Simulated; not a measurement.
**CsAgCl$_{2}$, a known structure type with other elements, at an estimated volume**

```
Cs Ag Cl
1.0
     0.00000    4.44014    0.00000
     9.65311   -2.22007    0.00000
     0.00000    0.00000   -5.77120
Cs Ag Cl
2 2 4
Direct
  0.58300 0.16600 0.75000
  0.41700 0.83400 0.25000
  0.20000 0.40000 0.25000
  0.80000 0.60000 0.75000
  0.92900 0.85800 0.75000
  0.07100 0.14200 0.25000
  0.22000 0.44000 0.75000
  0.78000 0.56000 0.25000
```

The numbers come from plane-wave PAW DFT: PBE, no spin polarisation, 420 eV, 6×6×5 Γ-centred k points, fermi-dirac occupations (width 0.1 eV). Nothing was relaxed.

Task: What is the formation energy?

Result: -1.25 eV an atom against the elements' usual phases (free molecules for gases, crystals otherwise, with no correction for O₂ or N₂), so it is bound against them; other compounds may still compete. Relaxing would lower it.

Task: How is the charge shared?

Result: Bader charges in e: Cs +0.85, Ag +0.52, Cl -0.73 to -0.64. In the mean Cs gives up most and Cl takes most.

Task: Is the cell too large or too small?

Result: The pressure is 0.4 GPa (compression positive), so with the atoms held at these fractions the cell is close to zero pressure.

Task: Where is the largest force?

Result: The largest is on Ag3 (and as large on other atoms): 0.24 eV/Å, components (0.24, 0.00, 0.00). It makes 180° with the line to a nearest neighbour, Cl6 at 2.49 Å, pointing away from it.

Task: Metal or insulator? Give the gap.

Result: The gap is 2.32 eV, indirect (the least direct gap found is 2.73 eV). A semilocal functional usually gives too small a gap.

Origin: a known structure type with other elements, at an estimated volume, so it need not be a known compound.

Run time: the run behind this (8 atoms in its input) took 2.1 min on one thread (processor not recorded). The program was a development build.
